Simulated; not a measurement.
A relaxation of cell and atoms of a 6-atom cell of MoWSe4 built on the 2H bulk structure (relaxed group P-6m2) with the program, at the level PBE-D3(BJ). The starting cell was estimated from covalent radii.

input.yaml:
```yaml
crystal:
  lattice:
    - [3.28371547, 0.0, 0.0]
    - [-1.64185774, 2.84378102, 0.0]
    - [0.0, 0.0, 13.58732707]
  atoms:
    - { symbol: W, position: [0.66666667, 0.33333333, 0.0] }
    - { symbol: Mo, position: [0.33333333, 0.66666667, 0.5] }
    - { symbol: Se, position: [0.33333333, 0.66666667, 0.12100079] }
    - { symbol: Se, position: [0.66666667, 0.33333333, 0.62100079] }
    - { symbol: Se, position: [0.33333333, 0.66666667, 0.87899921] }
    - { symbol: Se, position: [0.66666667, 0.33333333, 0.37899921] }
kpoints:
  mp_grid: { grid: [12, 12, 2] }
hamiltonian:
  xc: pbe
  dispersion: d3bj
scf:
  occupations: { method: fermi_dirac, width: 0.02 }
relax:
  f_tol: 0.005
  cell: {}
```

Run as `dft run input.yaml --threads 4 --pin off --max-ram 6451MiB --backend cpu --events-out ev --progress --plain --runs-dir out`.

Q: What wall time did it need on 4 threads of Intel(R) Xeon(R) Processor @ 2.50GHz (Skylake/Cascade Lake) (shared host), and what peak of host memory did it reach?

A: About 91 s, with a peak of 0.62 GiB.

What the program printed (shortened):
```
Pseudopotential: W, paw, valence charge 14, recommended cutoff 420 eV (normal)
Pseudopotential: Mo, paw, valence charge 14, recommended cutoff 420 eV (normal)
Pseudopotential: Se, paw, valence charge 16, recommended cutoff 420 eV (normal)
Functional definition: PBE
Crystal: 6 atoms, lattice volume = 126.881 Å³
Basis set: ecut = 420 eV, 2541 PW (Γ)
Bands: 56, of which v1, the nominal top of the filled ones, is band 46 counted from 1 (45 counted from 0)
Symmetry: 12 space group operations
Space group: P-6m2 (ITA 187)
k-points: 38 of 288 (time reversal used)
relax step 1: F+E_penalty+E_count = -37223.46393992 eV  max|allowed force component| = 8.334e-1 eV/Å  Δτ_max = 0.0000 Å  P = +2.100 GPa  Ω = 126.881 Å³
relax step 2: F+E_penalty+E_count = -37223.47952278 eV  max|allowed force component| = 8.479e-1 eV/Å  Δτ_max = 0.1933 Å  P = -1.384 GPa  Ω = 117.073 Å³
relax step 3: F+E_penalty+E_count = -37223.58956007 eV  max|allowed force component| = 1.463e-1 eV/Å  Δτ_max = 0.0483 Å  P = -0.814 GPa  Ω = 119.746 Å³
relax step 4: F+E_penalty+E_count = -37223.59326894 eV  max|allowed force component| = 7.833e-3 eV/Å  Δτ_max = 0.0108 Å  P = +0.065 GPa  Ω = 118.494 Å³
relax step 5: F+E_penalty+E_count = -37223.59334378 eV  max|allowed force component| = 4.953e-3 eV/Å  Δτ_max = 0.0048 Å  P = +0.008 GPa  Ω = 118.808 Å³
relax step 6: F+E_penalty+E_count = -37223.59213290 eV  max|allowed force component| = 5.102e-3 eV/Å  Δτ_max = 0.0000 Å  P = +0.006 GPa  Ω = 118.808 Å³  (SCF on a basis re-selected at this cell)
relax step 7: F+E_penalty+E_count = -37223.59211572 eV  max|allowed force component| = 1.321e-2 eV/Å  Δτ_max = 0.0011 Å  P = -0.074 GPa  Ω = 118.808 Å³  (rejected)
relax step 8: F+E_penalty+E_count = -37223.59213388 eV  max|allowed force component| = 3.091e-3 eV/Å  Δτ_max = 0.0005 Å  P = -0.026 GPa  Ω = 118.808 Å³
relax step 9: F+E_penalty+E_count = -37223.59214935 eV  max|allowed force component| = 7.370e-5 eV/Å  Δτ_max = 0.0006 Å  P = -0.001 GPa  Ω = 118.757 Å³
relax step 10: F+E_penalty+E_count = -37223.59213879 eV  max|allowed force component| = 7.550e-5 eV/Å  Δτ_max = 0.0000 Å  P = -0.001 GPa  Ω = 118.757 Å³  (SCF on a basis re-selected at this cell)
SCF converged after 5 iterations
Free energy (F): -37223.592139 eV
Fermi energy:    13.491104 eV
--- Stress (GPa, compression-positive) ---
       -0.000610       0.000000       0.000000
        0.000000      -0.000610       0.000000
        0.000000       0.000000      -0.001577
  P = ⅓ Tr σ = -0.0009 GPa (-0.009 kbar)
--- Relaxed structure (8 steps of the walk, 7 accepted, 2 SCFs on fresh bases) ---
  F+E_penalty+E_count = -37223.59213879 eV   max|allowed force component| = 7.550e-5 eV/Å
  cell:  # Å, volume = 118.7568 Å³
    - [3.278038, 0.000000, 0.000000]
    - [-1.639019, 2.838864, 0.000000]
    - [0.000000, 0.000000, 12.761446]
  atoms:
    - { symbol: W, position: [0.666667, 0.333333, 0.000000] }
    - { symbol: Mo, position: [0.333333, 0.666667, 0.500000] }
    - { symbol: Se, position: [0.333333, 0.666667, 0.132040] }
    - { symbol: Se, position: [0.666667, 0.333333, 0.631124] }
    - { symbol: Se, position: [0.333333, 0.666667, 0.867960] }
    - { symbol: Se, position: [0.666667, 0.333333, 0.368876] }
```

In 8 steps the volume changed by -6.4 %; between the first SCF and the last, each on a basis chosen for its cell, the energy fell by 21.4 meV an atom. At the end: it is hexagonal, P-6m2 (No. 187); conventional cell a = 3.278 Å, c = 12.761 Å, 19.79 Å³ an atom. Around W lie 6 Se at 2.53 Å; around Mo lie 6 Se at 2.53 Å; around Se lie 3 W at 2.53 Å; around Se lie 3 Mo at 2.53 Å.

Simulation only: spin-unpolarised, and no claim that this is the phase found in nature.
